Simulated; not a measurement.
Level of theory: DFT PBE, scalar-relativistic, plane waves, PAW. All cells share a 420 eV cutoff and Γ-centred k meshes spaced about 0.3 Å⁻¹ or finer (0.25 for metals, 2π included). No spin polarisation.

These relaxed cells of Be₃CdS₄ both derive from the zinc-blende structure, more or less distorted, and differ in how Be and Cd are arranged on its sites.

Cell 1.

```xyz
8
Lattice="3.5726 0.0000 0.0000 0.0000 3.5726 0.0000 0.0000 0.0000 10.5976" Properties=species:S:1:pos:R:3 pbc="T T T"
Be    1.7863    1.7863    2.9235
Be    0.0000    0.0000    5.2988
Be    1.7863    1.7863    7.6742
Cd    0.0000    0.0000    0.0000
S     1.7863    0.0000    1.7711
S     1.7863    0.0000    6.4833
S     0.0000    1.7863    4.1143
S     0.0000    1.7863    8.8265
```

Cell 2.

```xyz
8
Lattice="5.1515 0.0000 0.0000 0.0000 5.1515 0.0000 0.0000 0.0000 5.1515" Properties=species:S:1:pos:R:3 pbc="T T T"
Be    0.0000    2.5757    2.5757
Be    2.5757    0.0000    2.5757
Be    2.5757    2.5757    0.0000
Cd    0.0000    0.0000    0.0000
S     3.7377    3.7377    1.4138
S     1.4138    1.4138    1.4138
S     3.7377    1.4138    3.7377
S     1.4138    3.7377    3.7377
```

Q: Which of the two orders is favoured, and by what margin per atom?

A: Cell 1 (P-4m2) is lower; cell 2 (P-43m) lies 42 meV/atom higher. Cell 1, 16.9 Å³/atom, gap 2.83 eV on its mesh: around Be on a site of symmetry 2mm lie 4 S at 2.13–2.15 Å; Be on a site of symmetry -4m2 is surrounded by 4 S at 2.14 Å; Cd is surrounded by 4 S at 2.52 Å; S on its first site has 2 Be at 2.13 Å and 2 Cd at 2.52 Å; 1 more site not described. Cell 2, 17.1 Å³/atom, gap 3.25 eV on its mesh: Be is surrounded by 4 S at 2.17 Å; Cd has 4 S at 2.45 Å; S has 3 Be at 2.17 Å and 1 Cd at 2.45 Å. Another cell of the search lies lower still, by 16 meV/atom.

Kohn–Sham gaps at this level usually fall short of measured ones. With atoms moved at random, cell 1 came back. Cell 2 had no clear such test and can be a saddle point. Other orderings may lie lower.

The preference for cell 1 probably reflects the size mismatch between Be and Cd. Its layered order lets the spacing along the long axis open around the Cd planes and close around the Be planes, so Cd–S reaches 2.52 Å while Be–S stays at 2.13–2.15 Å. The price is paid in bond angles, with the Cd tetrahedra clearly elongated along that axis, and bending is softer than stretching in such lattices. The cubic order has no such freedom: it squeezes Cd–S to 2.45 Å and stretches Be–S to 2.17 Å.

The gap doesn't follow stability, since the less favourable cell has the wider one. In cell 1, Cd atoms share S neighbours within a plane, which probably broadens the Cd s-derived conduction states and lowers their edge; in cell 2 each S binds only one Cd. Strain differs as well, so the gap change can't be assigned to connectivity alone. The energy ordering says nothing about stability against separation into BeS and CdS, which the same mismatch would tend to favour.

Time and hardware: 3 of the runs behind this (PBE cell relaxation; inputs of 8 to 16 atoms) took 47 s to 4 min of wall time each, on one thread of AMD EPYC 7R43 (Zen 3). Launch command: `dft run input.yaml --threads 1 --pin off --max-ram 2560MiB --backend cpu --events-out ev --progress --plain --runs-dir out`. The hosts were shared, so the times are rough. The program was a development build.
